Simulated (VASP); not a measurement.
# TiH2C2 (an interface model) in VASP: single point with r2SCAN

Aim: the single point of TiH2C2 (an interface model) with r2SCAN.

Program: VASP 6.6.1. These are calculated values, not measurements. Logs are shortened: lines on timing, memory, paths and dates and some standing lists are left out, and cuts for length are marked.

## (1) The structure

The cell holds a interface, 5 atoms: a = 2.964 Å, b = 2.870 Å, c = 5.048 Å, α = 89.37°, β = 90.75°, γ = 77.03°.

The cell was built by a generator and needn't be a form met in nature.

## (2) Single point, r2SCAN, collinear spin, zero start

Input file POSCAR:

```
TiH2C2
1.0
   -2.9635600000     -0.0638230000      0.0191780000
   -0.7040760000      2.7819240000     -0.0155720000
    0.0323990000      0.0372240000     -5.0480320000
C H Ti
2 2 1
Direct
    0.5856140000      0.5300180000      0.8931430000
    0.9901210000      0.5320320000      0.1620150000
    0.6058910000      0.0456300000      0.6903910000
    0.0991430000      0.5483760000      0.6884750000
    0.6562290000      0.2093100000      0.4046410000
```

Input file INCAR.step1:

```
SYSTEM = TiH2C2
PREC = Accurate ; ENCUT = 520
ISMEAR = -1 ; SIGMA = 0.1
LREAL = .False. ; LASPH = .True.
NELM = 150 ; ISPIN = 2
MAGMOM = 0 0 0 0 0 ; LMAXMIX = 4
NBANDS = 23 ; GGA = PE
ALGO = Normal ; EDIFF = 1E-4
LWAVE = .True. ; LCHARG = .False.
```

Input file INCAR.step2:

```
SYSTEM = TiH2C2
PREC = Accurate ; ENCUT = 520
EDIFF = 1E-7 ; ISMEAR = -1
SIGMA = 0.1 ; LREAL = .False.
LASPH = .True. ; NELM = 150
ALGO = Normal ; ISIF = 2
LWAVE = .False. ; LCHARG = .True.
ISPIN = 2 ; MAGMOM = 0 0 0 0 0
LORBIT = 11 ; LMAXMIX = 4
METAGGA = R2SCAN ; LMIXTAU = .True.
LELF = .True. ; LVHAR = .True.
NBANDS = 23 ; ISTART = 1
```

Input file KPOINTS:

```
Automatic mesh
0
Gamma
  6 6 4
  0 0 0.5
```

Potentials or basis: VASP PAW PBE potentials, release 64 (C, H, Ti_sv).

Run with:

```bash
$ cat potpaw_PBE.64/C/POTCAR potpaw_PBE.64/H/POTCAR potpaw_PBE.64/Ti_sv/POTCAR > POTCAR
$ cp INCAR.step1 INCAR
$ mpirun -np 1 vasp_std > vasp.out
$ cp INCAR.step2 INCAR
$ mpirun -np 1 vasp_std > vasp.out
```

OUTCAR:

```text
SYSTEM = TiH2C2
   PREC = Accurate
   ENCUT = 520
   EDIFF = 1E-7
   ISMEAR = -1
   LREAL = .False.
   LASPH = .True.
   NELM = 150
   ISIF = 2
   ISPIN = 2
   LORBIT = 11
   METAGGA = R2SCAN
   ISTART = 1

 ion  position               nearest neighbor table
   1  0.586  0.530  0.893-   2 1.80
   2  0.990  0.532  0.162-   1 1.80   5 1.94   5 2.31   5 2.34
   3  0.606  0.046  0.690-   5 1.53
   4  0.099  0.548  0.688-
   5  0.656  0.209  0.405-   3 1.53   2 1.94   2 2.31   2 2.34

  LATTYP: Found a triclinic cell.
 ALAT       =     2.9643092019
 B/A-ratio  =     1.2258620885
 C/A-ratio  =     2.2942801082
 COS(alpha) =     0.0079918998
 COS(beta)  =     0.5208619714
 COS(gamma) =     0.6385563795

  Lattice vectors:

 A1 = (   2.9635600000,   0.0638230000,  -0.0191780000)
 A2 = (   2.2594840000,   2.8457470000,  -0.0347500000)
 A3 = (   3.6352370000,  -2.7553250000,   5.0444260000)

Analysis of symmetry for initial positions (statically):
=====================================================================
 Subroutine PRICEL returns:
 Original cell was already a primitive cell.

 Routine SETGRP: Setting up the symmetry group for a
 triclinic supercell.

 Subroutine GETGRP returns: Found  1 space group operations
 (whereof  1 operations were pure point group operations)
 out of a pool of  2 trial point group operations.

The static configuration has the point symmetry C_1 .

Analysis of symmetry for dynamics (positions and initial velocities):
=====================================================================
 Subroutine PRICEL returns:
 Original cell was already a primitive cell.

 Routine SETGRP: Setting up the symmetry group for a
 triclinic supercell.

 Subroutine GETGRP returns: Found  1 space group operations
 (whereof  1 operations were pure point group operations)
 out of a pool of  2 trial point group operations.

The dynamic configuration has the point symmetry C_1 .

Analysis of structural, dynamic, and magnetic symmetry:
=====================================================================
 Subroutine PRICEL returns:
 Original cell was already a primitive cell.

 Routine SETGRP: Setting up the symmetry group for a
 triclinic supercell.

 Subroutine GETGRP returns: Found  1 space group operations
 (whereof  1 operations were pure point group operations)
 out of a pool of  2 trial point group operations.

The overall configuration has the point symmetry C_1 .

 Subroutine INISYM returns: Found  1 space group operations
 (whereof  1 operations are pure point group operations),
 and found     1 'primitive' translations

----------------------------------------------------------------------------------------

                                     Primitive cell

  volume of cell :      41.8409

  direct lattice vectors                    reciprocal lattice vectors
    -2.963560000 -0.063823000  0.019178000    -0.335620361 -0.084957583 -0.002780534
    -0.704076000  2.781924000 -0.015572000    -0.007683070  0.357533427  0.002587127
     0.032399000  0.037224000 -5.048032000    -0.001251356 -0.001425670 -0.198115545

  length of vectors
     2.964309202  2.869680582  5.048273209     0.346217488  0.357625327  0.198124627

  position of ions in fractional coordinates (direct lattice)
     0.585614000  0.530018000  0.893143000
     0.990121000  0.532032000  0.162015000
     0.605891000  0.045630000  0.690391000
     0.099143000  0.548376000  0.688475000
     0.656229000  0.209310000  0.404641000

  ion indices of the primitive-cell ions
   primitive index   ion index
                 1           1
                 2           2
                 3           3
                 4           4
                 5           5

----------------------------------------------------------------------------------------

 KPOINTS: Automatic mesh

Automatic generation of k-mesh.
 Grid dimensions read from file:
 generate k-points for:    6    6    4

 Generating k-lattice:

  Cartesian coordinates                     Fractional coordinates (reciprocal lattice)
    -0.055936727 -0.014159597 -0.000463422     0.166666667  0.000000000  0.000000000
    -0.001280512  0.059588904  0.000431188    -0.000000000  0.166666667  0.000000000
    -0.000312839 -0.000356417 -0.049528886     0.000000000  0.000000000  0.250000000

  Length of vectors
     0.057702915  0.059604221  0.049531157

  Shift w.r.t. Gamma in fractional coordinates (k-lattice)
     0.000000000  0.000000000  0.500000000

 Subroutine IBZKPT returns following result:
 ===========================================

 Found     72 irreducible k-points:

 Following reciprocal coordinates:
            Coordinates               Weight
 -0.000000  0.000000  0.125000      2.000000
  0.166667 -0.000000  0.125000      2.000000
  0.333333  0.000000  0.125000      2.000000
  0.500000 -0.000000  0.125000      2.000000
 -0.333333  0.000000  0.125000      2.000000
 -0.166667  0.000000  0.125000      2.000000
[... 16 lines left out ...]
 -0.333333  0.500000  0.125000      2.000000
 -0.166667  0.500000  0.125000      2.000000
 [... further k-points ...]
   k-points           NKPTS =     72   k-points in BZ     NKDIM =     72   number of bands    NBANDS=     23
   number of dos      NEDOS =    301   number of ions     NIONS =      5
   total plane-waves  NPLWV =  23040
   dimension x,y,z NGX =    24 NGY =   24 NGZ =   40
   dimension x,y,z NGXF=    48 NGYF=   48 NGZF=   80
   ions per type =               2   2   1
   NGX,Y,Z   is equivalent  to a cutoff of  13.46, 13.90, 13.17 a.u.
   NGXF,Y,Z  is equivalent  to a cutoff of  26.92, 27.81, 26.34 a.u.
 SYSTEM =  TiH2C2
   PREC   = accura    normal or accurate (medium, high low for compatibility)
   ISTART =      1    job   : 0-new  1-cont  2-samecut
   ICHARG =      0    charge: 1-file 2-atom 10-const
   ISPIN  =      2    spin polarized calculation?
   LNONCOLLINEAR =      F non collinear calculations
   LSORBIT =      F    spin-orbit coupling
   LASPH  =      T    aspherical Exc in radial PAW
   ENCUT  =  520.0 eV  38.22 Ry    6.18 a.u.   5.51  5.34  9.39*2*pi/ulx,y,z
   NELM   =    150;   NELMIN=  2; NELMDL=  0     # of ELM steps
   EDIFF  = 0.1E-06   stopping-criterion for ELM
   LREAL  =      F    real-space projection
[... 7 lines left out ...]
   TEBEG  =    0.0;   TEEND  =   0.0 temperature during run
   PSTRESS=    0.0 pullay stress
   NELECT =      22.0000    total number of electrons
   NUPDOWN=      -1.0000    fix difference up-down
   EMIN   =  10.00;   EMAX   =-10.00  energy-range for DOS
   EFERMI =   0.00;   METHOD = LEGACY
   ISMEAR =    -1;   SIGMA  =   0.10  broadening in eV -4-tet -1-fermi 0-gaus
   EFERMI_NEDOS =   21; number of points for ismear=-14 and -15
   IALGO  =     38    algorithm
   IMIX   =      4    mixing-type and parameters
     AMIX     =   0.40;   BMIX     =  1.00
     AMIX_MAG =   1.60;   BMIX_MAG =  1.00
  volume/ion in A,a.u.               =       8.37        56.47
  Fermi-wavevector in a.u.,A,eV,Ry     =   1.321342  2.496975 23.755031  1.745946
  Thomas-Fermi vector in A             =   2.451103
   LORBIT       =     11    0 simple, 1 ext, 2 COOP (PROOUT), +10 PAW based schemes
   METAGGA = R2SCAN    functional components
   LHFCALC =     F    Hartree Fock is set to
   AEXX    =    0.0000 exact exchange contribution
   IVDW    =     0    specifies the selected vdW correction
   LEPSILON=     F    determine dielectric tensor
   LRPA    =     F    only Hartree local field effects (RPA)
 spin polarized calculation
  energy-cutoff  :      520.00
  volume of cell :       41.84
 maximum number of plane-waves:      1138
 NGX is ok and might be reduce to    24
   NGX = 11   NGY = 11   NGZ = 19

 number of electron      21.9999997 magnetization      -0.0000000

 Free energy of the ion-electron system (eV)
  ---------------------------------------------------
  ext. energy  EPLUGINS =         0.00000000
  ---------------------------------------------------
  free energy    TOTEN  =       -32.42361059 eV

  energy without entropy =      -32.37087497  energy(sigma->0) =      -32.39724278

 E-fermi :   5.7159     XC(G=0): -11.8690

 val. band max:        5.7036479085   @ k =  -0.1667   0.3333   0.1250
 cond. band min:       5.7561104991   @ k =  -0.1667  -0.3333   0.3750
 fundamental gap:      0.0524625906
 Fermi energy:         5.7159342176

 spin component 1

 k-point     1 :      -0.0000    0.0000    0.1250
  band No.  band energies     occupation
      1     -53.6385      1.00000
      2     -28.9996      1.00000
      3     -28.7247      1.00000
      4     -28.6533      1.00000
      5      -9.3477      1.00000
      6      -4.6060      1.00000
[... 15 lines left out ...]
     22      20.0304      0.00000
     23      21.6873      0.00000
[... 575 lines left out ...]
      1     -53.5767      1.00000
      2     -29.1220      1.00000
      3     -28.9181      1.00000
      4     -28.7534      1.00000
      5      -7.1969      1.00000
      6      -2.8455      1.00000
[... 15 lines left out ...]
     22      18.6418      0.00000
     23      20.8161      0.00000

 [... further k-points ...]

 spin component 2

 k-point     1 :      -0.0000    0.0000    0.1250
  band No.  band energies     occupation
      1     -53.6385      1.00000
      2     -28.9996      1.00000
      3     -28.7247      1.00000
      4     -28.6533      1.00000
      5      -9.3477      1.00000
      6      -4.6060      1.00000
[... 15 lines left out ...]
     22      20.0304      0.00000
     23      21.6873      0.00000
[... 575 lines left out ...]
      1     -53.5767      1.00000
      2     -29.1220      1.00000
      3     -28.9181      1.00000
      4     -28.7534      1.00000
      5      -7.1969      1.00000
      6      -2.8455      1.00000
[... 15 lines left out ...]
     22      18.6418      0.00000
     23      20.8161      0.00000

 [... further k-points ...]
[... 5 lines left out ...]
  --------------------------------------------------------------------------------------
  -------------------------------------------------------------------------------------
  Total       -4.3141771      0.2383694     -6.6381875     -2.5712812      4.0798882     -4.4498045
  in kB     -165.1990002      9.1276712   -254.1902937    -98.4598163    156.2275824   -170.3924614
  external PRESSURE =    -136.7538742 kB  Pullay stress =       0.0000000 kB

 VOLUME and BASIS-vectors are now :
 -----------------------------------------------------------------------------
  energy-cutoff  :      520.00
  volume of cell :       41.84
      direct lattice vectors                 reciprocal lattice vectors
    -2.963560000 -0.063823000  0.019178000    -0.335620361 -0.084957583 -0.002780534
    -0.704076000  2.781924000 -0.015572000    -0.007683070  0.357533427  0.002587127
     0.032399000  0.037224000 -5.048032000    -0.001251356 -0.001425670 -0.198115545

 POSITION                                       TOTAL-FORCE (eV/Angst)
 -----------------------------------------------------------------------------------
     -2.07974      1.47034     -4.50564        -1.135217     -0.228019     -1.641452
     -3.30362      1.42291     -0.80715         0.124545      0.393399      3.126368
     -1.80535      0.11397     -3.47421         0.556096     -1.045994     -4.729765
     -0.65761      1.54484     -3.48208         0.171524     -0.213645      0.746179
     -2.07903      0.55546     -2.03331         0.283053      1.094259      2.498670
 -----------------------------------------------------------------------------------
    total drift:                                0.000036      0.000387      0.000725

  FREE ENERGIE OF THE ION-ELECTRON SYSTEM (eV)
  ---------------------------------------------------
  free  energy   TOTEN  =       -32.4236105897 eV

  energy  without entropy=      -32.3708749675  energy(sigma->0) =      -32.39724278

 total charge

# of ion       s       p       d       tot
------------------------------------------
    1        0.975   1.081   0.000   2.056
    2        0.908   1.345   0.000   2.253
    3        0.533   0.029   0.000   0.562
    4        0.430   0.017   0.000   0.447
    5        2.207   6.171   2.051  10.429
--------------------------------------------------
tot          5.052   8.644   2.051  15.747

 magnetization (x)

# of ion       s       p       d       tot
------------------------------------------
    1       -0.000  -0.000   0.000  -0.000
    2        0.000   0.000   0.000   0.000
    3        0.000  -0.000   0.000   0.000
    4        0.000  -0.000   0.000   0.000
    5       -0.000  -0.000  -0.000  -0.000
--------------------------------------------------
tot          0.000  -0.000  -0.000  -0.000
```

Run time: 5.2 min. Hardware: 1 thread of Intel Xeon Platinum 8488C (Sapphire Rapids), shared host; peak memory 0.26 GiB.

Results:

* Free energy: -32.4236 eV
* Pressure: -13.7 GPa
* Largest force: 4.876 eV/Å
* Band gap on the k mesh: none (metal or under the smearing width)
* Net moment: 0.00 μB per cell
* Valence electrons inside the program's atomic spheres: C 2.06, 2.25; H 0.56, 0.45; Ti 10.43

Forces on the atoms (eV/Å):
```
C   -1.135 -0.228 -1.641
C    0.125  0.393  3.126
H    0.556 -1.046 -4.730
H    0.172 -0.214  0.746
Ti   0.283  1.094  2.499
```

Stress tensor (GPa, compression positive):
```
-16.52  -9.85 -17.04
 -9.85   0.91  15.62
-17.04  15.62 -25.42
```

Caveat: the k mesh is coarse (spacing up to 0.37 Å⁻¹), so the values aren't converged; the PAW data sets were made with another functional, which shifts forces and pressure a little.
